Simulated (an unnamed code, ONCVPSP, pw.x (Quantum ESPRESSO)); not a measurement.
# germanium: does the ONCV potential hold in the solid?

ONCVPSP 4.0.1.1 (patched build) input, shortened (lines: element, Z, core and valence counts, functional; n l f; lmax; l rc ep ncon nbas qcut; lloc lpopt rc5 dvloc0; l nproj debl; icmod fcfact rcfact), PBE, scalar-relativistic:

```
  Ge 32.00    6    2        4      upf
    1    0    2.00
    2    0    2.00
    2    1    6.00
    3    0    2.00
    3    1    6.00
    3    2   10.00
    4    0    1.75
    4    1    2.25
    2
    0    1.55    0.00    3    6    4.50
    1    2.30    0.00    3    7    3.60
    2    2.78    0.39    3    6    5.50
    4    5    1.35    0.00
    0    1    2.50
    1    2    0.70
    2    2    4.00
    0    0.00    0.00
```

Atomic tests: cutoffs needed: 8.7 Ha and 15 Ha (the cutoffs (Ha) at which the residual kinetic energy of the hardest occupied pseudo-wave falls to 1 and 0.1 mHa per electron); ghost test: no bound ghost flagged; no localised positive-energy state flagged; largest excitation error: +9.4 meV (all-electron minus pseudo) for 4s1 4p3, out of 4 test configurations.

Crystal test: diamond Ge in pw.x 7.5, no spin, 8³ k-points, Fermi–Dirac smearing 0.01 Ry, cutoffs 40/160 Ry. The reference is all-electron LAPW (unnamed code) with the same functional, mesh and smearing; V0 and B0 come from Birch–Murnaghan fits to the pressures at five volumes. Errors are pseudo minus all-electron; Δ is the rms difference of the E(V) curves that follow from these fits, minima aligned, over ±6 % about the mean V0. Mesh and smearing are coarse, so the numbers serve the comparison and aren't converged zero-temperature values; the lattice is a test structure that the element need not adopt.

```
V (Å³/atom)  P all-electron (GPa)  P pseudo (GPa)
     22.753                  3.34            3.65
     23.352                  1.55            1.86
     23.951                  0.00            0.30
     24.550                 -1.34           -1.06
     25.149                 -2.50           -2.23
```

All-electron: a0 = 5.765 Å (V0 = 23.95 Å³/atom), B0 = 57.6 GPa.

Pseudopotential: mean pressure error (GPa): +0.29; a0 (Å): 5.775; a0 error (%): +0.17; B0 error (%): -1.6; Δ (meV/atom): 1.5. The largest radius (2.78 bohr) exceeds half the bond length (2.36 bohr), so the spheres overlap, which is one possible source of error among others.

Q: At the middle volume, how do free energy and pressure move when the wave cutoff is lowered (ecutrho kept at four times it)?

A:

```csv
cutoff (Ry),shift of F (meV/atom),shift of P (GPa)
18,+35.7,-1.13
24,+4.1,-0.05
32,+2.2,-0.04
```

The run at the middle volume (29 k-points, 7 iterations) took about 3.5 s on one core of a shared host (Intel(R) Xeon(R) 6975P-C, 192 threads, 378 GiB, load 72).
